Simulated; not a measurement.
# Notes on LuCd₃

```xyz
8
Lattice="3.5968 5.3296 -0.0181 3.5972 -5.3298 -0.0178 0.0240 0.0001 -4.8341" Properties=species:S:1:pos:R:3 pbc="T T T"
Cd    1.4473    1.0658   -3.8061
Cd    5.8171   -0.8208   -1.2562
Cd    1.6531   -1.0743   -1.3000
Cd    5.8208    0.7804   -3.6612
Lu    3.6397   -1.4768   -3.5504
Lu    3.7037    1.4346   -1.3514
Cd    3.7025    3.4234   -3.7312
Cd    3.6327   -3.4771   -1.2009
```

Method: r2SCAN, no spin polarisation; PAW, plane waves to 500 eV, 3×3×4 (shifted by 0.5, 0.5, 0 steps) mesh, cold occupations (width 0.2709 eV), atoms fixed.

**Question.** Is the cell too large or too small?

**Answer.** The pressure is -0.8 GPa (compression positive), so with the atoms held at these fractions the cell would first shrink; the forces are large, so a full relaxation may end otherwise. The principal stresses -1.8, -1.4, 0.7 GPa differ, so its shape would change too.

**Question.** Is it stable against the elements?

**Answer.** -0.20 eV an atom against the elements' usual phases (free molecules for gases, crystals otherwise, with no correction for O₂ or N₂), so it is bound against them; other compounds may still compete. Relaxing would lower it.

**Question.** Which atom feels the largest force, and which way?

**Answer.** The largest is on Cd1: 1.35 eV/Å, components (1.14, -0.36, 0.63). It makes 152° with the line to a nearest neighbour, Cd8 at 2.73 Å, pointing away from it.

**Question.** Describe some of the short contacts.

**Answer.** Cd–Cd at 2.73 Å: least valence density 0.29 e/Å³ and ELF 0.22 there. Cd–Lu at 3.03 Å: least valence density 0.18 e/Å³ and ELF 0.17 there. These are pseudo-fields; inside the PAW spheres they differ from the all-electron ones.

**Question.** Is there a gap?

**Answer.** It is a metal, with about 3.5 states/eV a cell as the mean within 0.25 eV of the Fermi level.

Origin: a known structure type with other elements, at an estimated volume, so it need not be a known compound. Caveats: the k mesh is coarse if the cell is a metal; wide smearing.

The run behind this (8 atoms in its input) needed 50 s on one thread (processor not recorded). The program was a development build.
